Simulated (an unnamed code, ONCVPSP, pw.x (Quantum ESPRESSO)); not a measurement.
# What a changed setting does to a pw.x run (bcc Rb)

Potential: optimised norm-conserving Vanderbilt (ONCV), ONCVPSP 4.0.1, PBE; core [Ar] 3d10, reference 4s2 4p6 5s1; waves: 4s+5s: rc 2.35 bohr, ncon 4, nbas 8, qcut 5.4 1/bohr, 2 projectors; 4p: rc 2.45 bohr, ncon 5, nbas 8, qcut 4.6 1/bohr, 1 projector; d scattering state at 0.12 Ha: rc 1.85 bohr, ncon 4, nbas 7, qcut 4.3 1/bohr, local; local part: the d channel; core correction: Teter function, fcfact 3.5, rcfact 1.25.

The reference run (k-mesh 8³, cutoffs 50/200 Ry, Fermi–Dirac 0.01 Ry, mixing_beta 0.4, conv_thr 1e-9, no spin) gives -0.01 GPa at 91.801 Å³/atom, where all-electron LAPW gives -0.00 GPa. This run, with its own iteration cap, changes tot_charge to 3, a wrong or extreme entry chosen on purpose.

```
&control
  calculation='scf', prefix='x', pseudo_dir='./', outdir='./tmp', tstress=.true., disk_io='none'
/
&system
  ibrav=0, nat=1, ntyp=1, ecutwfc=50, ecutrho=200, nbnd=12,
  occupations='smearing', smearing='fd', degauss=0.01, tot_charge=3
/
&electrons
  conv_thr=1e-09, mixing_beta=0.4, electron_maxstep=70
/
ATOMIC_SPECIES
Rb 1.0 Rb.UPF
CELL_PARAMETERS angstrom
  -2.84181503 2.84181503 2.84181503
  2.84181503 -2.84181503 2.84181503
  2.84181503 2.84181503 -2.84181503
ATOMIC_POSITIONS crystal
Rb 0.0000 0.0000 0.0000
K_POINTS automatic
8 8 8 0 0 0
```

```bash
pw.x < Rb.scf.in > Rb.scf.out
```

How does the run end?

It converges in 10 iterations; the free energy moves by +26.62 eV/atom and the pressure by -31.68 GPa. The cell is charged against a uniform background, so energy and pressure depend on the zero of the potential and are not those of the crystal.

```
Message from routine setup:
     using ibrav=0 with symmetry is DISCOURAGED, use correct ibrav instead
     lattice parameter (alat)  =       9.3015  a.u.
     unit-cell volume          =     619.5039 (a.u.)^3
     number of electrons       =         6.00
     number of Kohn-Sham states=           12
     kinetic-energy cutoff     =      50.0000  Ry
     charge density cutoff     =     200.0000  Ry
     scf convergence threshold =      1.0E-09
     Exchange-correlation= PBE
     number of k points=    29  Fermi-Dirac smearing, width (Ry)=  0.0100
     iteration #  1     ecut=    50.00 Ry     beta= 0.40
     total energy              =     -49.26082560 Ry
     estimated scf accuracy    <       0.64903425 Ry
     iteration #  2     ecut=    50.00 Ry     beta= 0.40
     total energy              =     -49.17420418 Ry
     estimated scf accuracy    <       0.14910905 Ry
     iteration #  3     ecut=    50.00 Ry     beta= 0.40
     total energy              =     -49.19873810 Ry
     estimated scf accuracy    <       0.00220969 Ry
     [... 4 iterations left out ...]
     iteration #  8     ecut=    50.00 Ry     beta= 0.40
     total energy              =     -49.19873840 Ry
     estimated scf accuracy    <          5.6E-09 Ry
     iteration #  9     ecut=    50.00 Ry     beta= 0.40
     total energy              =     -49.19873841 Ry
     estimated scf accuracy    <          2.7E-09 Ry
     iteration # 10     ecut=    50.00 Ry     beta= 0.40
     the Fermi energy is   -18.7088 ev
!    total energy              =     -49.19873841 Ry
     estimated scf accuracy    <          1.3E-10 Ry
     smearing contrib. (-TS)   =      -0.03818273 Ry
     The total energy is F=E-TS. E is the sum of the following terms:
     one-electron contribution =     -23.40517474 Ry
     hartree contribution      =       9.96597045 Ry
     xc contribution           =      -8.27590706 Ry
     ewald contribution        =     -27.44544433 Ry
     convergence has been achieved in  10 iterations
          total   stress  (Ry/bohr**3)                   (kbar)     P=     -316.84
     Message from routine punch:
     Nothing written, as per user request (disk_io='none')
```

The run took about 32 s on one core of a shared host (Intel(R) Xeon(R) Platinum 8375C CPU @ 2.90GHz, 64 threads, 248 GiB, load 71).

The version of Quantum ESPRESSO was 7.5.
